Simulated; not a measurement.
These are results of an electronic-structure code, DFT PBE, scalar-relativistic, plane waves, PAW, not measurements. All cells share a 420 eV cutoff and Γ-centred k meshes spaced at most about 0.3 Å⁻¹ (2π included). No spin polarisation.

Temperature and zero-point effects are left out.

Two relaxed structures of MgCd₃Se₄:

A.

```
Mg Cd Se
1.0
     8.69716    0.00000    0.00000
     0.00000    7.52742    0.00000
     0.00000    0.00000    7.09025
Mg Cd Se
2 6 8
Direct
  0.00000 0.83285 0.99891
  0.50000 0.16715 0.49891
  0.25030 0.66687 0.49999
  0.24970 0.33313 0.99999
  0.00000 0.16469 0.49943
  0.50000 0.83531 0.99943
  0.74970 0.66687 0.49999
  0.75030 0.33313 0.99999
  0.24484 0.67029 0.87875
  0.25516 0.32971 0.37875
  0.00000 0.15871 0.87826
  0.00000 0.83140 0.36593
  0.50000 0.16860 0.86593
  0.50000 0.84129 0.37826
  0.75516 0.67029 0.87875
  0.74484 0.32971 0.37875
```

B.

```
Mg Cd Se
1.0
     8.69503    0.00000    0.00000
    -4.34751    7.53012    0.00000
     0.00000    0.00000    7.09082
Mg Cd Se
2 6 8
Direct
  0.33333 0.66667 0.49837
  0.66667 0.33333 0.99837
  0.16716 0.83284 0.00002
  0.66568 0.83284 0.00002
  0.16716 0.33432 0.00002
  0.83284 0.16716 0.50002
  0.83284 0.66568 0.50002
  0.33432 0.16716 0.50002
  0.16999 0.83001 0.37873
  0.66003 0.83001 0.37873
  0.16999 0.33997 0.37873
  0.33333 0.66667 0.86538
  0.83001 0.16999 0.87873
  0.83001 0.66003 0.87873
  0.33997 0.16999 0.87873
  0.66667 0.33333 0.36538
```

Question: Which arrangement of the elements on these sites is preferred, and by what margin?

Answer: They are level within the accuracy (under 1 meV/atom apart). The two share one framework of sites and differ in which element sits where. A has Mg and Cd ordered on wurtzite sites, space group Pmn2_1 (No. 31), 29.0 Å³/atom and a gap of 1.04 eV on its mesh; B has Mg and Cd ordered on wurtzite sites, space group P6_3mc (No. 186), 29.0 Å³/atom and a gap of 1.03 eV. Counting Se atoms around Cd and Mg (those within 1.25 times the shortest such distance or 1.15 times the sum of covalent radii, 1.27 where that leaves under three), A and B both have Mg 4, Cd 4. Both come from invented guesses.

Kohn–Sham gaps at this level usually fall short of measured ones. Cells relaxed within their symmetry can be saddle points.
